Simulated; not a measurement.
InAs in the 4H polytype structure at its r2SCAN geometry, run at 2 levels of theory. These are computed values for a spin-unpolarised cell that may be hypothetical; none is a measurement.

The r2SCAN input:
```yaml
crystal:
  lattice:
    - [4.3154408513, 0.0, 0.0]
    - [-2.1577204256, 3.7372814058, 0.0]
    - [0.0, 0.0, 14.131878308]
  atoms:
    - { symbol: In, position: [0.0, 0.0, 0.0001426091] }
    - { symbol: In, position: [0.3333333333, 0.6666666667, 0.2499781257] }
    - { symbol: In, position: [0.0, 0.0, 0.5001426091] }
    - { symbol: In, position: [0.6666666667, 0.3333333333, 0.7499781257] }
    - { symbol: As, position: [0.0, 0.0, 0.1871639591] }
    - { symbol: As, position: [0.3333333333, 0.6666666667, 0.437715306] }
    - { symbol: As, position: [0.0, 0.0, 0.6871639591] }
    - { symbol: As, position: [0.6666666667, 0.3333333333, 0.937715306] }
kpoints:
  mp_grid: { grid: [12, 12, 2] }
  band_path:
    path:
      - [0.0, 0.0, 0.0]
      - [0.5, 0.0, 0.0]
      - [0.3333333333, 0.3333333333, 0.0]
      - [0.0, 0.0, 0.5]
      - [0.5, 0.0, 0.5]
      - [0.3333333333, 0.3333333333, 0.5]
    npoints: 1
hamiltonian:
  xc: r2scan
scf:
  occupations: { method: fermi_dirac, width: 0.02 }
  n_extra_bands: 6
output:
  forces: true
  stress: true
  eigenvalues: true
  write_density: true
  write_potential: true
  elf: true
  volumetric_format: npy
```

Main results, then, where recorded, the levels near the gap in eV from the Fermi energy (columns number the bands from 0), one row a point of the path (Γ, M, K, A, L, H):
```
Crystal: 8 atoms, lattice volume = 227.919 Å³
Symmetry: 12 space group operations
Space group: P63mc (ITA 186)
```
```
Basis set: ecut = 500 eV, 5769 PW (Γ)
Bands: 62, of which v1, the nominal top of the filled ones, is band 56 counted from 1 (55 counted from 0)
k-points: 38 of 288
Free energy (F): -41908.687405 eV
Internal energy: -41908.687308 eV  (E = F + TS)
E sigma→0 (E₀):  -41908.687357 eV
Entropy (-TS):   -0.000097 eV (-0.012 meV/atom)
Fermi energy:    7.301530 eV
--- Forces (eV/Å), atoms counted from 1 ---
  atom   1  In      0.00000      0.00000      0.00252
  atom   2  In      0.00000      0.00000    -0.00009
  atom   3  In      0.00000      0.00000      0.00252
  atom   4  In      0.00000      0.00000    -0.00009
  atom   5  As      0.00000      0.00000    -0.00362
  atom   6  As      0.00000      0.00000      0.00118
  atom   7  As      0.00000      0.00000    -0.00362
  atom   8  As      0.00000      0.00000      0.00118
--- Stress (GPa, compression-positive) ---
       -0.012083       0.000000       0.000000
        0.000000      -0.012083       0.000000
        0.000000       0.000000       0.039384
  P = ⅓ Tr σ = 0.0051 GPa (0.051 kbar)
```
```tsv
band_51	band_52	band_53	band_54	band_55	band_56	band_57	band_58
-0.610	-0.610	-0.124	-0.064	-0.064	0.047	1.073	1.370
-1.807	-1.800	-1.800	-1.320	-1.056	1.321	1.539	1.947
-2.773	-2.565	-1.979	-1.979	-1.508	2.458	3.126	3.126
-0.948	-0.248	-0.248	-0.248	-0.248	1.181	1.181	1.358
-2.216	-1.826	-1.826	-1.303	-1.303	1.819	1.819	2.222
-2.991	-2.070	-2.070	-1.820	-1.820	2.588	2.588	3.381
```

r2SCAN gives a direct gap of 0.11 eV at Γ.

HSE06. Against the first input these blocks differ (the band path and keys that only write files left aside):
```yaml
kpoints:
  mp_grid: { grid: [6, 6, 2] }
hamiltonian:
  xc: hse06
```

```
Basis set: ecut = 420 eV, 4457 PW (Γ)
Bands: 62, of which v1, the nominal top of the filled ones, is band 56 counted from 1 (55 counted from 0)
k-points: 14 of 72
Exchange kernel: α = 0.2500, screened, ω = 0.2079 Å⁻¹, Wigner–Seitz truncation, v(0) = 1046.8830 eV·Å³, q-mesh 6×6×2
hybrid outer 1: dexx = +4.110e-2 eV, tail = 2.23e-4 eV
hybrid outer 2: dexx = +3.297e-6 eV, tail = 7.78e-8 eV, Δε = 1.79e-3 eV, ΔF = 1.27e-3 eV/Å
Free energy (F): -41838.613448 eV
Fermi energy:    7.284982 eV
--- Forces (eV/Å), atoms counted from 1 ---
  atom   1  In      0.00000      0.00000    -0.00639
  atom   2  In      0.00000      0.00000      0.00105
  atom   3  In      0.00000      0.00000    -0.00639
  atom   4  In      0.00000      0.00000      0.00105
  atom   5  As      0.00000      0.00000      0.00572
  atom   6  As      0.00000      0.00000    -0.00038
  atom   7  As      0.00000      0.00000      0.00572
  atom   8  As      0.00000      0.00000    -0.00038
--- Stress (GPa, compression-positive) ---
       -0.007113       0.000000       0.000000
        0.000000      -0.007113       0.000000
        0.000000       0.000000      -0.071626
  P = ⅓ Tr σ = -0.0286 GPa (-0.286 kbar)
```
```tsv
band_51	band_52	band_53	band_54	band_55	band_56	band_57	band_58
-0.776	-0.776	-0.252	-0.196	-0.196	0.182	1.244	1.556
-2.048	-2.037	-2.032	-1.525	-1.252	1.494	1.720	2.138
-3.073	-2.856	-2.223	-2.223	-1.723	2.663	3.380	3.380
-1.138	-0.391	-0.391	-0.391	-0.391	1.356	1.356	1.523
-2.480	-2.053	-2.053	-1.513	-1.513	2.022	2.022	2.412
-3.306	-2.322	-2.322	-2.058	-2.058	2.795	2.795	3.653
```

With HSE06 the gap is 0.38 eV and direct, at Γ. The mean stress, 0.0 GPa, is small, and the program warns that its thresholds are loose for a hybrid's stress.

Small level splittings and stresses of the hybrids carry the error of their coarser meshes.

Totals of different functionals can't be compared.

Spin-orbit coupling is left out, which matters wherever the heavy atoms make up the band edges.

Gaps or overlaps of about a tenth of an eV are at the limit of these meshes: between the points read a gap can be smaller or closed.

The meshes of the hybrids are coarse, so their gaps aren't converged to the digits shown.

Cost: 5 timed runs behind this (inputs of 8 atoms) took 24 s to 1.7 min of wall time each (median 43 s), on 2 threads of AMD EPYC 7R13 (Zen 3), plus one NVIDIA H100 GPU for one of the runs. Of these: r2SCAN single point, 43 s on 2 threads; r2SCAN relaxation, 71 s on 2 threads; HSE06 single point, 1.7 min on one NVIDIA H100 GPU, with 2 threads. The times give a sense of scale, and aren't a controlled comparison. The hosts were shared, so the times are rough. The program was a development build.
